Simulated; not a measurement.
Level of theory: DFT PBE, scalar-relativistic, plane waves, PAW. Settings: cutoff 420 eV, Γ-centred meshes spaced at most about 0.3 Å⁻¹, and about 0.25 Å⁻¹ or finer for metals (2π included), Gaussian smearing. Spin is collinear in cells that carry moments; the others ran without spin or lost their moments.

Temperature and zero-point effects are left out.

Two forms of Cr2PbO3 were relaxed alike.

A. (no moments)

```yaml
crystal:
  lattice:
    - [3.72921, 0.00000, 0.00000]
    - [0.00000, 3.72921, 0.00000]
    - [0.00000, 0.00000, 6.31595]
  atoms:
    - { symbol: Cr, position: [0.50000, 0.50000, 0.16625] }
    - { symbol: Cr, position: [0.00000, 0.00000, 0.08825] }
    - { symbol: Pb, position: [0.00000, 0.00000, 0.53143] }
    - { symbol: O, position: [0.50000, 0.00000, 0.04997] }
    - { symbol: O, position: [0.00000, 0.50000, 0.04997] }
    - { symbol: O, position: [0.50000, 0.50000, 0.45657] }
```

B. (parallel moments up to 2.1 μB)

```yaml
crystal:
  lattice:
    - [2.87510, 0.00000, 0.00000]
    - [0.00000, 2.87510, 0.00000]
    - [0.00000, 0.00000, 11.34615]
  atoms:
    - { symbol: Cr, position: [0.00000, 0.00000, 0.84447] }
    - { symbol: Cr, position: [0.00000, 0.00000, 0.15554] }
    - { symbol: Pb, position: [0.50000, 0.50000, 0.50000] }
    - { symbol: O, position: [0.50000, 0.50000, 0.81231] }
    - { symbol: O, position: [0.50000, 0.50000, 0.18769] }
    - { symbol: O, position: [0.00000, 0.00000, 0.00000] }
```

Task: Which would you expect to be lower, and how large is the difference?

Result: B is lower, by 51 meV/atom. A has space group P4mm (No. 99), 14.6 Å³/atom and no gap on its mesh; B has space group P4/mmm (No. 123), 15.6 Å³/atom and no gap. Counting O atoms around Cr and Pb (those within 1.25 times the shortest such distance or 1.15 times the sum of covalent radii; a plus sign parts nearer from farther groups; the shortest distance is added where it is long for a bond; a slash parts the counts of unlike sites), A has Cr 4/1+4, Pb 4 from 2.7 Å and B has Cr 1+4, Pb 2 from 3.5 Å. Their magnetic states differ too, which can make part of the margin. In A, Cr on its first site is surrounded by 1 O at 1.83 Å and 4 O at 2.00 Å; around Pb lie 4 O at 2.68 Å and 1 Cr at 2.80 Å; around O on a site of symmetry 2mm lie 2 Cr at 1.88 Å and 2 Cr at 2.00 Å; 2 more sites not described. In B, Cr is surrounded by 1 O at 1.76 Å and 4 O at 2.07 Å; Pb has 4 Pb at 2.88 Å; O on a site of symmetry 4mm is surrounded by 4 Cr at 2.07 Å; 1 more site not described. Both come from invented guesses. The lowest form computed isn't among them: it has space group P4mm (No. 99), 15.0 Å³/atom and lies 166 meV/atom below the best shown.

No dispersion correction is applied, so the spacing and binding between layers, chains or molecules are poorly described (P4/mmm), and this can change margins and order among such cells. Spin–orbit coupling, which can matter for Pb, is left out. In such compounds of Cr a zero gap at this level may well be an artefact, since no Hubbard U is applied. The magnetic state reached may not be the lowest. Cells relaxed within their symmetry can be saddle points. Some structure types and database cells were kept out of the candidates from the start, so a known form may be missing.
